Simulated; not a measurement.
An input:

```yaml
crystal:
  lattice:
    - [2.5137495523, 0.0, 0.0]
    - [-1.2568747761, 2.176970971, 0.0]
    - [0.0, 0.0, 4.0551386205]
  atoms:
    - { symbol: Mn, position: [0.3333333333, 0.6666666667, 0.25], spin: 3.0 }
    - { symbol: Mn, position: [0.6666666667, 0.3333333333, 0.75], spin: 3.0 }
hamiltonian:
  xc: blyp
  pseudopotentials:
    kind: paw
    paw:
      Mn: "pseudopotentials/Mn.paw"
basis:
  ecutwfc: 420
  fft_grid_basis: typed
kpoints:
  mp_grid: { grid: [23, 23, 13], shift: [0, 0, 0] }
magnetization:
  spin_polarized: true
scf:
  occupations: { method: fermi_dirac, width: 0.05 }
```

Terminal output

```
Engine: dft, x86_64-unknown-linux-gnu
Pseudopotentials: kind: paw
Pseudopotential: Mn, paw, valence charge 15, recommended cutoff 420 eV (normal) 
Functional definition: BLYP
  parameter beta = 0.0042
  parameter a = 0.04918
  parameter b = 0.132
  parameter c = 0.2533
  parameter d = 0.349
  exchange = b88_x(beta = beta)
  correlation = lyp_c(a = a, b = b, c = c, d = d)
Crystal: 2 atoms, lattice volume = 22.191 Å³
Basis set: ecut = 420 eV, 415 PW (Γ), exchange–correlation on 36×36×60 points (8 copies of the dense FFT grid, shifted against one another)
Bands: 22, of which v1, the nominal top of the filled ones, is band 15 counted from 1 (14 counted from 0)
Symmetry: 24 space group operations
Space group: P63/mmc (ITA 194), of the structure as read, at distance tolerance 2.8e-5 Å
Magnetic group: BNS 194.263 (UNI 1493), of the structure as read, at distance tolerance 2.8e-5 Å
k-points: 392 of 6877
Non-local potential: Mn, projectors of the file, l = 0: 3, l = 1: 2, l = 2: 3, l = 3: 1
PAW form: soft (Blöchl's): semilocal exchange-correlation on the pseudo side does not see the compensation charge
PAW frozen core: Mn, regenerated for the run's functional, and the local potential with it (the file was generated under x = pbe(κ = 0.804, μ = 0.2195149727645171), c = pbe(β = 0.06672455060314922))
PAW one-centre angular grid: Mn, 590 points (default); XC on 64 Gauss nodes
Initial density: superposition of atomic densities (chi_scale 0.1, normalization cell)
Starting moments: Σ|m| = 6 μB on 2 of 2 sites
Initial wavefunctions: pseudopotential atomic-orbital guess
Functional: x = b88, c = lyp
SCF iter   1: F=—  HF=-7815.174916 eV  |F-HF|=—  |Δ(HF+E_count)|=         —  Δρ=3.60e-1 (↑3.60e-1 ↓2.11e-1)  dr2=4.51e0  dr2_m=1.62e1  M=0.501 μB ∫|m|=0.553 μB  β_m=0.30  ethr=3.10e-3  ⟨swp⟩=3.4  Hψ=60639  notcnv=0
Mixer restart at iter 1: flushing history
SCF iter   2: F=—  HF=-7811.665460 eV  |F-HF|=—  |Δ(HF+E_count)|=    3.51e0  Δρ=2.12e-1 (↑2.12e-1 ↓1.68e-1)  dr2=5.37e-1  dr2_m=7.29e0  M=0.693 μB ∫|m|=0.708 μB  β_m=0.55  ethr=3.10e-3  ⟨swp⟩=3.4  Hψ=37502  notcnv=0  defer=1041
...
SCF iter   2: F=-7812.053623 eV  HF=-7812.053623 eV  |F-HF|=1.25e-9  |Δ(HF+E_count)|=  6.37e-11  Δρ=1.39e-6 (↑1.39e-6 ↓8.43e-7)  dr2=1.35e-9  dr2_m=4.31e-11  M=-0.000 μB ∫|m|=1.254 μB  ethr=1.00e-12  ⟨swp⟩=2.6  Hψ=36010  notcnv=0
SCF 3 converged in 2 iterations: F = -7812.053623 eV  dr2 = 1.35e-9
WARN: the starting moments were not kept: 1 of 2 ended reversed and 1 kept their direction, counting a site from 0.1 of the cell's largest site moment. The largest reversed, site 0 (counted from 0, in the order of the report's site_moments_mub), started with +3.0 μB and closes at -6.0e-1 μB in its sphere. The net magnetisation is 4.2e-7 μB in size, at most 0.1 of the 6 μB that the starting moments add up to as vectors. The SCF closed on another magnetic arrangement than the starting moments describe; that does not show which of the two is lower. This SCF took its magnetisation from a saved state (the deck's checkpoint.read, a session's seed or a resume), or from the single point or search that the run made first, and not from the starting moments. Where the run's atoms have moved since that state, how it is taken is a key of its own (checkpoint.density_extrapolation: follow_atoms, where typed, takes the whole of its magnetisation to them with its atoms, but for some exceptions; the density_extrapolation keyword of a session's seed is the same key). To be rid of a resumed run's state, run its deck in a fresh run directory. To be rid of the state of a single point that the run made first, give starting moments in the input or, where a deck that gives them still makes one, type scf.lower_state_search: off. To try another start, run it without that state.
SCF converged after 2 iterations
Stability not told: the lowest value that the SCF's own minimisation read on its close, 1.0e-1 (residual 6.3e-7), is positive but too near zero to vouch for directions that it does not look along: no lower mode is shown, and none is ruled out
Magnetization: -0.0000 μB (15.0000 up, 15.0000 down)
Absolute magnetization: 1.2538 μB (∫|ρ↑−ρ↓|, with the PAW one-centre terms)
Spin contamination: 0.2674 ħ² per cell (⟨S²⟩ above its minimum at these occupations)
Per-site moments (μB) at R_I (Å): [(-0.6009365540828541, 1.0285528130327772), (0.600935824339144, 1.0285528130327772)]
Free energy (F): -7812.053623 eV
Harris-Foulkes:  -7812.053623 eV  (|F-HF|=1.25e-9)
Internal energy: -7812.033629 eV  (E = F + TS)
E sigma→0 (E₀):  -7812.043626 eV
Entropy (-TS):   -0.019993 eV (-9.997 meV/atom)
Fermi energy:    19.924859 eV
--- Per-component energies (eV) ---
  E_band       = -318.747326
  E_kinetic    = 617.074720
  E_local      = -3201.533216  (includes V_loc(G=0)·N_el)
  E_nonlocal   = 473.394383
  E_hartree    = 1334.827182
  E_xc         = -227.241263
  E_vxc        = -290.523431  (∫ρ·V_xc dr)
  E_paw        = -2613.290902  (= ΣΔE_a)
  E_vpaw       = -586.814273  (= ΣTr[D̂ρ^β])
  E_aug_tail   = -0.000018  (compensation charges beyond the density's cutoff)
  E_ewald      = -4195.289279
  E_core_change = 0.024765  (= ΣΔE_core)
  E_smearing   = -0.019993  (= −TS)
  E_closure    = 0.000000  (closes the sum)
  Σ components = -7812.053623   (vs F -7812.053623, Δ=0.00e0)
--- Band table (eV; the first three rows and the last of 784) ---
  k-point 0 ↑: bands = ["-59.2742", "-58.5916", "-28.2951", "-27.7953", "-27.7953", "-27.2494", "-27.1917", "-27.1917", "12.0185", "15.6791", "18.9234", "18.9234", "19.0290", "19.5568", "19.5568", "19.8711", "19.8711", "20.8701", "21.5781", "21.5781", "28.9259", "40.6804"]
  k-point 1 ↑: bands = ["-59.2738", "-58.5921", "-28.2884", "-27.7950", "-27.7950", "-27.2568", "-27.1919", "-27.1919", "12.0811", "15.6721", "18.9048", "18.9048", "19.0043", "19.5115", "19.5115", "19.9409", "19.9409", "20.6758", "21.5767", "21.5767", "29.2245", "40.6217"]
  k-point 2 ↑: bands = ["-59.2726", "-58.5934", "-28.2691", "-27.7944", "-27.7944", "-27.2778", "-27.1926", "-27.1926", "12.2667", "15.6411", "18.8614", "18.8614", "18.9323", "19.4177", "19.4177", "20.0982", "20.0982", "20.1871", "21.5690", "21.5690", "30.0352", "40.4541"]
  k-point 391 ↓: bands = ["-59.1689", "-58.4998", "-28.2000", "-28.1444", "-28.1300", "-27.5563", "-27.4779", "-27.2597", "17.0294", "17.2537", "17.4028", "17.5665", "18.2763", "18.5885", "19.9161", "20.0848", "21.4961", "21.6188", "27.2207", "27.4001", "29.1137", "29.6664"]
```

The run behind this (2 atoms in its input) needed 2 min of wall time on 2 threads of Intel Xeon Platinum 8488C (Sapphire Rapids). The host was shared, so the time is rough. The program was a development build.
